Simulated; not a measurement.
Structure optimisation: cobalt, diamond

Method: DFT, PBE, plane waves (420 eV) with PAW, scalar-relativistic.

k-point mesh 11×11×11, Fermi-Dirac smearing 0.05 eV, starting moments 1.70, -1.70 μB. Cell and atoms relax.

Starting structure:

```yaml
crystal:
  lattice:
    - [0.00000, 2.46343, 2.46343]
    - [2.46343, 0.00000, 2.46343]
    - [2.46343, 2.46343, 0.00000]
  atoms:
    - { symbol: Co, position: [0.12500, 0.12500, 0.12500] }
    - { symbol: Co, position: [0.87500, 0.87500, 0.87500] }
```

Problem. What cell does the relaxation end in?

Solution. Fd-3m (spin ignored) with a = 4.938 Å; 15.05 Å³ per atom against 14.95 at the start (0.7 %).

Problem. How much energy does the relaxation gain?

Solution. 0.2 meV per atom.

Problem. Which magnetic state does it end in?

Solution. ferromagnetic, net 0.56 μB per atom; moments -0.56 ×2 μB.

The PBE relaxation behind this (2 atoms in its input) needed 74 s on one thread of Intel Xeon Platinum 8259CL (Skylake/Cascade Lake). The host was shared, and the program was a development build.
